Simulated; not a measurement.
# Energy ranking of Zr₂Cl structures

All numbers below come from DFT PBE, scalar-relativistic, plane waves, PAW. All cells share a 420 eV cutoff and Γ-centred k meshes spaced at most about 0.3 Å⁻¹ (about 0.25 or finer for metals, 2π included). No spin polarisation.

Formation energies are uncorrected and refer to the elements' standard structures at the same level (Cl₂ as a molecule).

These are static total energies at zero pressure. Larger cells and other orderings weren't all tried, so the list isn't exhaustive. The k mesh leaves some 4 meV/atom of noise in the energy of each metallic cell. Weakly bound directions are ill-defined at this level, which has no dispersion term (Pmma), and this can change margins and order among such cells. In R3m, P-3m1 at 21.5 Å³/atom an odd number of electrons in the primitive cell allows no gap without spin; a larger cell or a magnetic state could open one. A magnetic state wasn't ruled out in cells without spin, among them R3m, P-3m1 at 21.5 Å³/atom.

Invented guesses were relaxed alike, and ends that match in structure were merged. ΔE counts from the first row. Coordination counts Cl atoms around Zr (those within 1.25 times the shortest such distance or 1.15 times the sum of covalent radii, 1.27 where that leaves under three; a plus sign parts nearer from farther groups; the shortest distance is added where it exceeds 1.18 times the sum of covalent radii; a slash parts the counts of unlike sites). The ends were matched against large subsets of the Crystallography Open Database and the Materials Project, so a missing match doesn't prove that a structure is unreported.

```
#                         reached from                     type and space group  atoms  Å³/atom         coordination  ΔE (meV/atom)  gap on mesh (eV)  in databases
1  a cell proposed by chemical analogy                           R-3m (No. 166)      6     24.5  Zr 3/3+3 from 4.7 Å              0              0.00      no match
2  a cell proposed by chemical analogy                          P-3m1 (No. 164)      6     24.5  Zr 3/3+3 from 4.7 Å              0              0.00      no match
3       2H molybdenite type (P6_3/mmc)  anti-2H molybdenite, P6_3/mmc (No. 194)      6     20.4                 Zr 3            202              0.00      no match
4            3R molybdenite type (R3m)       anti-3R molybdenite, R3m (No. 160)      3     20.6                 Zr 3            234              0.00      no match
5  a cell proposed by chemical analogy                       P6_3/mmc (No. 194)      6     20.5                 Zr 3            258              0.00      no match
6    random cell with space group Pmma                            Pmma (No. 51)      6     33.6                 Zr 1            631              0.00      no match
7                    YCd2 type (P-3m1)                          P-3m1 (No. 164)      3     21.5                 Zr 3            839              0.00      no match
8                          random cell  anti-beta-cristobalite, Fd-3m (No. 227)      6     54.1                 Zr 2           2402              0.00      no match
```

The first two are tied within the noise. The first: Space group R-3m (No. 166), trigonal, a = 3.341 Å, c = 45.564 Å. Zr on its first site has 3 Cl at 2.62 Å, 3 Zr at 3.15 Å and 6 Zr at 3.34 Å; Zr on its second site is surrounded by 12 Zr at 3.15–3.34 Å; around Cl lie 3 Zr at 2.62 Å. Its energy over the elements is −0.83 eV/atom. A negative formation energy is needed for stability but isn't enough: competing phases decide. An observed structure of this formula, if there is one, may be missing.

```
Zr Cl
1.0
     1.67027    0.96433   15.18789
    -1.67027    0.96433   15.18789
     0.00000   -1.92866   15.18789
Zr Cl
4 2
Direct
  0.08268 0.08268 0.08268
  0.36148 0.36148 0.36148
  0.91732 0.91732 0.91732
  0.63852 0.63852 0.63852
  0.78839 0.78839 0.78839
  0.21161 0.21161 0.21161
```

The second: Space group P-3m1 (No. 164), trigonal, a = 3.341 Å, c = 15.212 Å. Zr on its first site has 3 Cl at 2.62 Å, 3 Zr at 3.15 Å and 6 Zr at 3.34 Å; Zr on its second site has 12 Zr at 3.15–3.34 Å; Cl has 3 Zr at 2.62 Å. Counting Cl atoms around Zr, the first and the second both have Zr 3/3+3 from 4.7 Å. Cells relaxed within their symmetry can be saddle points.

```xyz
6
Lattice="3.3406 0.0000 0.0000 -1.6703 2.8930 0.0000 0.0000 0.0000 15.2116" Properties=species:S:1:pos:R:3 pbc="T T T"
Zr    0.0000    0.0000   11.4446
Zr    0.0000    0.0000    3.7670
Zr    0.0000    1.9287    1.2826
Zr    1.6703    0.9643   13.9291
Cl    0.0000    1.9287    9.6654
Cl    1.6703    0.9643    5.5462
```
